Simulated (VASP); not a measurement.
NiF2:

```
Ni F
1.0
     2.54358   -1.55926    0.00000
     2.54358    1.55926    0.00000
    -0.00250    0.00000    3.58698
Ni F
1 2
Direct
  0.00000 0.00000 0.00000
  0.68790 0.68790 0.28890
  0.31210 0.31210 0.71110
```

The cell comes from a database or a generator and needn't be the stable form of this composition.

Base run:

| Property | Result |
| --- | --- |
| Program | VASP 6.6.1 |
| Functional | PBE |
| Potentials or basis | VASP PAW PBE potentials, release 64 (Ni, F) |
| Cutoff | 520 eV |
| k mesh | 7 × 7 × 5 |
| Occupations | gaussian, width 0.05 eV |
| Spin | collinear spin, random start |
| Starting moments | [0.52, 0.0, 0.0] μB |
| Hubbard terms | Ni d U = 7 eV |

Its results: band gap on the k mesh 4.71 eV, indirect (least direct gap 5.18 eV); pressure 13.7 GPa; net moment 2.00 μB per cell; site moments Ni +1.87; F +0.07 μB; largest force 2.078 eV/Å.

**Question.** The run is repeated on the same cell with these changes: hubbard terms from Ni d U = 7 eV to none; moments at the start from [0.52, 0.0, 0.0] to [0.62, 0.0, 0.0]. What comes out?

**Answer.** Band gap on the k mesh 1.28 eV, indirect (least direct gap 1.30 eV); pressure 17.1 GPa; net moment 2.00 μB per cell; site moments Ni +1.65; F +0.16 μB; largest force 1.822 eV/Å.

Caveats: an odd mesh through Γ misses points on the zone boundary, where band edges often lie; a cell with one magnetic atom can't hold antiferromagnetic order, which such compounds often take; forces of over 1 eV/Å show positions far from the minimum, so gaps and moduli don't describe the material at rest; so large a pressure means that the cell lies far from this level's equilibrium, or that cutoff or potentials fall short (some runs).

Wall-clock times with 3 atoms in the input: PBE single point, 44 s; PBE+U single point, 61 s. They ran on one MPI rank of Intel Xeon Platinum 8488C (Sapphire Rapids). Launch command: `mpirun -np 1 vasp_std > vasp.out`. Each time covers all that its run computed. The hosts were shared with other jobs.
